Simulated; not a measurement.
The elements of this relaxed trial crystal are hidden behind letters.

```
lattice vectors (Å)
   2.5585    1.4771    3.1403
  -2.5585    1.4771    3.1403
   0.0000   -2.9543    3.1403
fractional positions
X 0.2814 0.2814 0.2814
X 0.7186 0.7186 0.7186
Z 0.5000 0.5000 0.5000
Q 0.5000 0.5000 0.0000
Q 0.0000 0.5000 0.5000
Q 0.5000 0.0000 0.5000
```

Level of theory: DFT PBE, scalar-relativistic, plane waves, PAW. Plane waves to 420 eV, a 12×12×12 mesh through Γ for the 6-atom cell and 0.10 eV Gaussian smearing; collinear spin.

```
Space group                                 : R-3m (No. 166)
Conventional cell                           : a = 5.117 Å, c = 9.421 Å
Volume per atom                             : 11.87 Å³
Density                                     : 2.91 g/cm³
Formation energy                            : −1.36 eV/atom
Gap on the 12×12×12 mesh of the 6-atom cell : 0 eV (a metal)
Net moment per atom                         : 0.45 μB
```

Energies are uncorrected and count from the elements' standard states at the same level.

Question: X is an s-block element of period 2, Z is a d-block element of period 4 and Q is a p-block element of period 2. Which elements are they?

Answer: X = Be, Z = Co, Q = O, so the formula is Be2CoO3. Density times volume gives a mean mass of 2.91 × 11.87/1.6605 = 20.8 u per atom, and this set has 20.8 u. Be is surrounded by 3 O at 1.56 Å and 1 Co at 2.06 Å; Co is surrounded by 2 Be at 2.06 Å and 6 O at 2.16 Å; O is surrounded by 2 Be at 1.56 Å and 2 Co at 2.16 Å. Other sets within the hints have nearly the same mass, so mass alone doesn't settle it; this one was computed.

In such compounds of Co a zero gap at this level may well be an artefact, since no Hubbard U is applied. The magnetic state reached may not be the lowest. Symmetry constrained the relaxation, so the result can be a saddle point. Another cell of the same search, in P3m1, lies 0.49 eV/atom lower, so this cell isn't the stable form at this level.

Time and hardware: 3 of the runs behind this (PBE cell relaxation; inputs of 6 atoms) took 66 s to 4.7 min of wall time each, on one thread of Arm Neoverse V2. Launch command: `dft run input.yaml --threads 1 --pin off --max-ram 2560MiB --backend cpu --events-out ev --progress --plain --runs-dir out`. The hosts were shared, and the program was a development build.
